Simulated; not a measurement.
**What a change of settings does to a run on Tl₂S**

The structure comes from a relaxation in the same program, started in the fluorite type, and has space group Fm-3m. Whether it is a known phase or the ground state wasn't checked.

First run: DFT, PBE, all-electron PAW with datasets made for the crystal, scalar-relativistic.

Command: `dft run input.yaml --threads 1 --pin off --max-ram 4096MiB --backend cpu --events-out ev --progress --plain --runs-dir out` The run took 15 s on 1 thread of Arm Neoverse V2, on a shared host, peak memory 0.52 GiB.

```yaml
crystal:
  lattice:
    - [0.0, 3.6859906502, 3.6859906502]
    - [3.6859906502, 0.0, 3.6859906502]
    - [3.6859906502, 3.6859906502, 0.0]
  atoms:
    - { symbol: S, position: [0.0, 0.0, 0.0] }
    - { symbol: Tl, position: [0.25, 0.25, 0.25] }
    - { symbol: Tl, position: [0.75, 0.75, 0.75] }
kpoints:
  mp_grid: { grid: [10, 10, 10] }
  band_path:
    path:
      - [0.0, 0.0, 0.0]
      - [0.5, 0.0, 0.5]
      - [0.625, 0.25, 0.625]
      - [0.375, 0.375, 0.75]
      - [0.0, 0.0, 0.0]
      - [0.5, 0.5, 0.5]
      - [0.5, 0.25, 0.75]
      - [0.5, 0.0, 0.5]
    npoints: 8
scf:
  occupations: { method: fermi_dirac, width: 0.05 }
hamiltonian:
  xc: pbe
  pseudopotentials: { kind: all_electron, datasets: crystal }
output:
  forces: true
  stress: true
  eigenvalues: true
  efg: { contact_densities: true }
```

Result: converged; pressure 0.01 GPa; a gap of under 0.03 eV on the k mesh; 9 SCF iterations.

No spin–orbit coupling, which matters for the heavy atoms here.

A second run of a changed input logged this at its end:

```
SCF iter  64: F=—  HF=-1112415.822975 eV  |F-HF|=—  |Δ(HF+E_count)|=   6.36e-7  Δρ=6.14e-5  dr2=1.14e-5  ethr=2.54e-8  ⟨swp⟩=2.0  Hψ=2068  notcnv=0
SCF iter  65: F=—  HF=-1112415.822979 eV  |F-HF|=—  |Δ(HF+E_count)|=   3.98e-6  Δρ=4.92e-4  dr2=7.33e-4  ethr=2.54e-8  ⟨swp⟩=2.0  Hψ=2068  notcnv=0  recentre
SCF iter  66: F=—  HF=-1112415.822980 eV  |F-HF|=—  |Δ(HF+E_count)|=   5.39e-7  Δρ=4.93e-4  dr2=7.36e-4  ethr=2.54e-8  ⟨swp⟩=2.0  Hψ=2068  notcnv=0
SCF iter  67: F=—  HF=-1112415.822979 eV  |F-HF|=—  |Δ(HF+E_count)|=   9.98e-7  Δρ=4.92e-4  dr2=7.31e-4  ethr=2.54e-8  ⟨swp⟩=2.0  Hψ=2068  notcnv=0
SCF iter  68: F=—  HF=-1112415.822977 eV  |F-HF|=—  |Δ(HF+E_count)|=   1.86e-6  Δρ=4.88e-4  dr2=7.21e-4  ethr=2.54e-8  ⟨swp⟩=2.0  Hψ=2068  notcnv=0
SCF iter  69: F=—  HF=-1112415.822975 eV  |F-HF|=—  |Δ(HF+E_count)|=   2.00e-6  Δρ=5.59e-5  dr2=9.35e-6  ethr=2.54e-8  ⟨swp⟩=2.0  Hψ=2068  notcnv=0
SCF iter  70: F=—  HF=-1112415.822975 eV  |F-HF|=—  |Δ(HF+E_count)|=   1.99e-7  Δρ=5.29e-5  dr2=8.42e-6  ethr=2.54e-8  ⟨swp⟩=2.0  Hψ=2068  notcnv=0
the run starts again with another attempt (closed shells solved on their sites where possible, otherwise among the bands; spheres solved at energies with 0.5 times the usual spacing; recipe 2dae1e7e18be.33; cutoff 240.0 eV, the density's 960.0 eV; 4 passes left). Why: the SCF comes no nearer to its solution: its residual was 9.7e-4 e/Å^1.5 and hasn't fallen below that since (hamiltonian.pseudopotentials.dataset_attempts: first makes no other)
davidson cushion auto → on  (no smearing: the cushion is to keep the highest requested band from converging to the state above it; pin scf.eigensolver.cushion to override)
iter 1 solved again at ethr=1.13e-2 eV; its pass at ethr=1.00e-1 eV (dr2=3.61e0 eV) is discarded
SCF iter   1: F=—  HF=-1112416.771762 eV  |F-HF|=—  |Δ(HF+E_count)|=         —  Δρ=3.35e-2  dr2=3.65e0  ethr=1.13e-2  ⟨swp⟩=2.1  Hψ=4786  notcnv=0
SCF iter   2: F=—  HF=-1112416.334600 eV  |F-HF|=—  |Δ(HF+E_count)|=   4.37e-1  Δρ=3.37e-2  dr2=2.51e0  ethr=1.13e-2  ⟨swp⟩=3.1  Hψ=2461  notcnv=0
iter 3 solved again at ethr=2.35e-4 eV; its pass at ethr=7.86e-3 eV (dr2=7.52e-2 eV) is discarded
SCF iter   3: F=—  HF=-1112415.831489 eV  |F-HF|=—  |Δ(HF+E_count)|=   5.03e-1  Δρ=5.75e-3  dr2=7.64e-2  ethr=2.35e-4  ⟨swp⟩=2.6  Hψ=4757  notcnv=0
SCF iter   4: F=—  HF=-1112415.845542 eV  |F-HF|=—  |Δ(HF+E_count)|=   1.41e-2  Δρ=6.21e-3  dr2=1.23e-1  ethr=2.35e-4  ⟨swp⟩=3.2  Hψ=2475  notcnv=0
Error: did not converge after 4 iterations: dr2 = 1.23e-1 (threshold 9.38e-8), under the density mixer `msr1`, which `scf.mixing.algorithm: auto` chose by the deck's other keys (type `scf.mixing.algorithm: msr1` to keep it); at k-index 43, counted from 0 in this SCF's own list of k-points, the highest band that the last eigensolve's fill by count filled, 9.372635 eV, and the lowest that it left empty, 9.534762 eV, lay 1.621e-1 eV apart, the closest at any k-point: where those lie closer than the levels still move from one iteration to the next, and no symmetry of the run holds them equal, such a fill need not settle, and opposed starting moments at zero total moment, or else a narrow smearing, may settle it (`scf.occupations.method`, Limitations, in the input reference); raise `scf.max_iter`, which need not help a stalled SCF, or adjust the mixing (`scf.mixing`) or, under a smearing, its width (`scf.occupations.width`, in either direction: another width is another result); of the 75 iterations of `scf.max_iter` the run's tries on other datasets ahead of this one took 71; this SCF holds its density and magnetisation to the symmetry operations that it keeps, and cannot end on a state that breaks one of them: if the state sought breaks one, re-run with `crystal.symmetry.detect: false`, without `crystal.symmetry.time_reversal: true`, on a non-collinear deck whose state breaks time reversal, with `crystal.symmetry.time_reversal: false` beside it (there exact exchange or a DFT+U term alone can polarise the run; a magnetic state wants starting moments), where the deck allows it (that run may end on another state, and need not converge either); this run sums exchange and correlation on more points than the dense box has (`basis.xc_grid`), where a deck that converges on the dense box may not converge: try another level (where the key is left out runs that use forces, runs that use the stress, dielectric runs by a finite field, finite-displacement phonons, runs of phonons.displacement_patterns under a GGA or a meta-GGA, phonons by method: dfpt, dielectric runs by the response, runs on support functions, runs on PAW files under a meta-GGA or a hybrid on one, runs at kind: all_electron or under a hybrid on a GGA, runs under a text's formulas of a gradient, and runs on PAW files that evaluate rPW86 or Becke's exchange or LYP's correlation can take a finer level, which can go by the root key accuracy; a number is taken as typed), or, where it is served, `1`, the dense box, on which forces and the stress change with where the atoms sit on the grid; a lower level also moves a field's Born charges, by the response (dielectric, § Limitations, in the input reference) or by a finite field; under a meta-GGA, try another mixer (`scf.mixing.algorithm: anderson` or `broyden`); mind that the stability of the state on which such a run converges can go unchecked at the default of `scf.lower_state_search`; see `basis.xc_grid`, Limitations — the other mixer that `auto` picks from is left to try (`scf.mixing.algorithm: broyden`); it can need more iterations, either can converge an SCF that the other leaves open, and the two can end on different states; the input reference at `scf.mixing.algorithm` says more, and from which start to try it
```

What was wrong with the input?

Fixed occupations whatever the gap, by this change (others could give a like log):
```diff
@@ -22,5 +22,6 @@
     npoints: 8
 scf:
-  occupations: { method: fermi_dirac, width: 0.05 }
+  occupations: { method: fixed }
+  max_iter: 75
 hamiltonian:
   xc: pbe
```
